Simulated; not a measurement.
**Al2GaN3 polymorphs, one row open**

Method: DFT PBE, scalar-relativistic, plane waves, PAW. All cells share a 420 eV cutoff and Γ-centred k meshes spaced about 0.3 Å⁻¹ or finer (0.25 for metals, 2π included). No spin polarisation.

Temperature and zero-point effects are left out. Rows are sorted by volume; energies count from the lowest form computed. Coordination counts N atoms around Al and Ga (those within 1.25 times the shortest such distance or 1.15 times the sum of covalent radii).

```
row    form    source  atoms  coordination  V (Å³/atom)  gap on mesh (eV)  ΔE (meV/atom)
  1  Cmc2_1  invented     12    Al 4, Ga 4         11.0              3.23              0
  2  P6_3mc  invented     12    Al 4, Ga 4         11.0              3.02              5
  3    Imm2  invented      6    Al 4, Ga 4         11.0              3.06             14
  4   I-4m2  invented      6    Al 4, Ga 4         11.0              3.02             16
  5    P3m1  invented      6    Al 4, Ga 4         11.0              2.82              ?
```

The cell of row 5:

```
CELL_PARAMETERS angstrom
3.14775 0.00000 0.00000
-1.57387 2.72603 0.00000
0.00000 0.00000 7.71139
ATOMIC_POSITIONS crystal
Al 0.66667 0.33333 0.66377
Al 0.33333 0.66667 0.33578
Ga 0.00000 0.00000 0.00041
N 0.66667 0.33333 0.90981
N 0.33333 0.66667 0.58338
N 0.00000 0.00000 0.25686
```

Problem. How far above the lowest form does the open row lie?

Solution. 20 meV/atom, which puts it level, within the accuracy, with row 4, the highest in the table. Counting N atoms around Al and Ga, row 5 and the lowest form (row 1) both have Al 4, Ga 4.

An observed structure of this formula, if there is one, may be missing.

Kohn–Sham gaps at this level usually fall short of measured ones. Cells relaxed within their symmetry can be saddle points. Some types were kept out of the candidates beforehand, so the set may lack a known form.

Timing: 10 of the runs behind this (PBE cell relaxation; inputs of 6 to 12 atoms) took 15 s to 4 min of wall time each (median 77 s), on one thread of Arm Neoverse N1. Launch command: `dft run input.yaml --threads 1 --pin off --max-ram 2560MiB --backend cpu --events-out ev --progress --plain --runs-dir out`. The hosts were shared, so the times are rough. The program was a development build.
